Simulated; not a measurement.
## An added Sn started as a split pair with a Br atom in cubic perovskite CsSnBr3, 41 atoms, charge 0

All numbers come from an electronic-structure code (PAW, plane waves, no spin–orbit coupling) at the single k point (¼, ¼, ¼) without its symmetry partners. The atoms were relaxed with PBEsol in a fixed cell; other functionals are single points on those atoms unless said otherwise. The valence top and gap of the host come from its small cell on a dense mesh, with the band extrema sought between the mesh points, lined up by the mean potential, PBEsol gap 0.17 eV, r²SCAN gap 0.41 eV.

Cell: a = 11.500 Å, b = 11.500 Å, c = 11.500 Å, α = 90.00°, β = 90.00°, γ = 90.00°.

Nearest atoms after relaxation, from the placed atom (for vacancies from the middle of the vacant sites): Br at 2.79 Å, Br at 2.79 Å, Sn at 2.94 Å, Br at 3.07 Å.

Chemical potentials μ are those of reference phases of the elements at zero temperature by the same functional (the usual solids, diamond for C, grey Sn, and the molecules H2, N2, O2, F2, Cl2, Br2 and S8).

```csv
functional,E(defect) − E(host) − Σ nμ + q·E_VBM (eV),monopole (eV),alignment (eV),formation energy at E_F = VBM (eV),moment (μB),"wall time, shared host"
PBEsol,1.58,0.00,0.00,1.58,0 (no spin),6.7 min on 7 threads of Neoverse-V2 (relaxation)
r²SCAN,1.87,0.00,0.00,1.87,0 (no spin),55 s on 7 threads of Neoverse-V2
```

All elements are taken at their own reference at once; growth conditions shift these energies, within the limits that competing phases set.

The ideal cubic host may itself distort, and that gain is in these energies.

One k point and a cell of this size can leave errors of several tenths of an eV in such numbers.
